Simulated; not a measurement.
Ti4Bi2O11 — O-17 NMR of the central transition

Cell: a COD entry, its atoms then relaxed with PBE in this cell.

Space group C2/m (No. 12); a = 14.6412, b = 3.8032, c = 10.1483 Å, β = 132.59°.

| site | Wyckoff | site symmetry | x | y | z |
| --- | --- | --- | --- | --- | --- |
| Ti1 | 4i | m | 0.6625 | 0.0000 | 0.2178 |
| Ti3 | 4i | m | 0.6200 | 0.0000 | 0.5343 |
| Bi | 4i | m | 0.1084 | 0.0000 | 0.8588 |
| O7 | 4i | m | 0.1996 | 0.0000 | 0.2387 |
| O9 | 4i | m | 0.8554 | 0.0000 | 0.4299 |
| O11 | 2b | 2/m | 0.5000 | 0.0000 | 0.0000 |
| O12 | 4i | m | 0.4366 | 0.0000 | 0.3311 |
| O14 | 4i | m | 0.6254 | 0.0000 | 0.3549 |
| O16 | 4i | m | 0.7083 | 0.0000 | 0.0493 |

One atom of each set is listed; the run and its k-mesh use a cell of 17 atoms with edges of 7.56, 7.56, 10.15 Å.

The numbers come from a DFT calculation (r2SCAN, plane waves and PAW, scalar-relativistic, 500 eV cutoff, Γ-centred 7×7×4 k-points, Fermi–Dirac smearing 0.02 eV).

O-17 has I = 5/2 and Q = -25.58 mb (Pyykkö 2018); at 7.05 T its Larmor frequency is ν₀ = 40.7 MHz. Only the quadrupole interaction is simulated: positions count from each site's isotropic chemical shift, and J coupling is left out, as are shift anisotropy and dipolar coupling, which fast spinning averages.

Q: Simulate the second-order pattern (fast magic-angle spinning, Gaussian broadening 0.04 kHz) of site O7 (3 Ti at 1.95–2.01 Å; also 1 Bi at 3.11 Å).

A: The calculation gives C_Q = 1.67 MHz and η = 0.55, so ν_Q = 0.250 MHz and the centre of gravity lies at -11.1 ppm (-0.453 kHz).

(offset (kHz), height): (-1.134, 0), (-1.096, 2), (-1.059, 7), (-1.021, 9), (-0.983, 9), (-0.946, 9), (-0.908, 10), (-0.870, 20), (-0.832, 27), (-0.795, 29), (-0.757, 31), (-0.719, 34), (-0.682, 38), (-0.644, 45), (-0.606, 75), (-0.568, 100), (-0.531, 78), (-0.493, 71), (-0.455, 70), (-0.418, 74), (-0.380, 87), (-0.342, 91), (-0.304, 71), (-0.267, 60), (-0.229, 54), (-0.191, 49), (-0.153, 45), (-0.116, 42), (-0.078, 40), (-0.040, 27), (-0.003, 4), (0.035, 0)

The largest force is 0.3 eV/Å, so the atoms aren't at the calculated equilibrium and relaxing them would move these values. Without spin–orbit coupling the gradients at and beside Bi can be off by some per cent, at some sites by more.

Cost: the run behind this (17 atoms in its input) took 4.3 min (wall time) on one thread of Arm Neoverse V1, with a peak memory of 1.5 GiB. Launch command: `dft run input.yaml --threads 1 --pin off --max-ram 3072MiB --backend cpu --events-out ev --progress --plain --runs-dir out`. The host was shared, so the time is rough. The program was a development build.
